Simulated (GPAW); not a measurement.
A calculation with GPAW 26.7.0 of TiAs (ASE script, structure typed inline):

run.py

```python
from ase import Atoms
from ase.dft.bandgap import bandgap
from ase.io import write
from ase.units import Bohr, GPa
from gpaw import GPAW, PW
from gpaw.elf import elf_from_dft_calculation

atoms = Atoms(['Ti', 'As'],
              cell=[[0.0, 2.88157, 2.88157],
                    [2.88157, 0.0, 2.88157],
                    [2.88157, 2.88157, 0.0]],
              scaled_positions=[[0.0, 0.0, 0.0],
                                [0.75, 0.75, 0.75]],
              pbc=True)

calc = GPAW(mode=PW(600),
            xc='PBE',
            kpts={'size': (8, 8, 8), 'gamma': True},
            occupations={'name': 'fermi-dirac', 'width': 0.05},
            nbands=19,
            convergence={'density': 1e-05, 'energy': 1e-05},
            maxiter=150,
            txt='gpaw.txt')
atoms.calc = calc
energy = atoms.get_potential_energy()
forces = atoms.get_forces()
stress = atoms.get_stress()
calc.write('gs.gpw')
write('result.traj', atoms)
print(f'Energy: {energy:.6f} eV')
print('Forces (eV/A):')
print(forces.round(4))
print('Stress (GPa):', (stress / GPa).round(3))
print('Fermi level:', round(calc.get_fermi_level(), 4), 'eV')
print(f'Gap: {bandgap(calc)[0]:.4f} eV, direct: {bandgap(calc, direct=True)[0]:.4f} eV')

# fields on the real-space grid
write('density.cube', atoms, data=calc.get_pseudo_density() * Bohr**3)
write('potential.cube', atoms, data=calc.get_electrostatic_potential())
write('elf.cube', atoms, data=elf_from_dft_calculation(calc).data)
```

Potentials or basis: GPAW PAW data sets (gpaw-data 1.2.1), pw.

Command:

```sh
$ OMP_NUM_THREADS=1 python run.py
```

The cell was built by a generator and needn't be a form met in nature.

**Question.** Write the same calculation in another form: cli, structure from a POSCAR.

**Answer.** As run:

Contents of POSCAR:

```
TiAs
1.0
    0.0000000000      2.8815700000      2.8815700000
    2.8815700000      0.0000000000      2.8815700000
    2.8815700000      2.8815700000      0.0000000000
Ti As
1 1
Direct
    0.0000000000      0.0000000000      0.0000000000
    0.7500000000      0.7500000000      0.7500000000
```

Potentials or basis: GPAW PAW data sets (gpaw-data 1.2.1), pw.

Command:

```bash
$ OMP_NUM_THREADS=1 gpaw run POSCAR -p 'mode=PW(600),xc=PBE,kpts={size:(8,8,8),gamma:True},occupations={name:fermi-dirac,width:0.05},nbands=19,convergence={density:1e-05,energy:1e-05},maxiter=150,txt=gpaw.txt' --properties efs -w gs.gpw
```

Both were run:

|  | ASE script, structure typed inline | cli, structure from a POSCAR |
| --- | --- | --- |
| Pressure | -0.1 GPa | -0.1 GPa |
| Band gap on the k mesh | none (metal or under the smearing width) | none (metal or under the smearing width) |

Keys that steer only the numerical path or the files written may differ.

Run times: of two timed runs behind this (PBE single point; inputs of 2 atoms), the shorter took 19 s of wall time and the longer 20 s, on one thread of Arm Neoverse V2. The hosts were shared with other jobs.
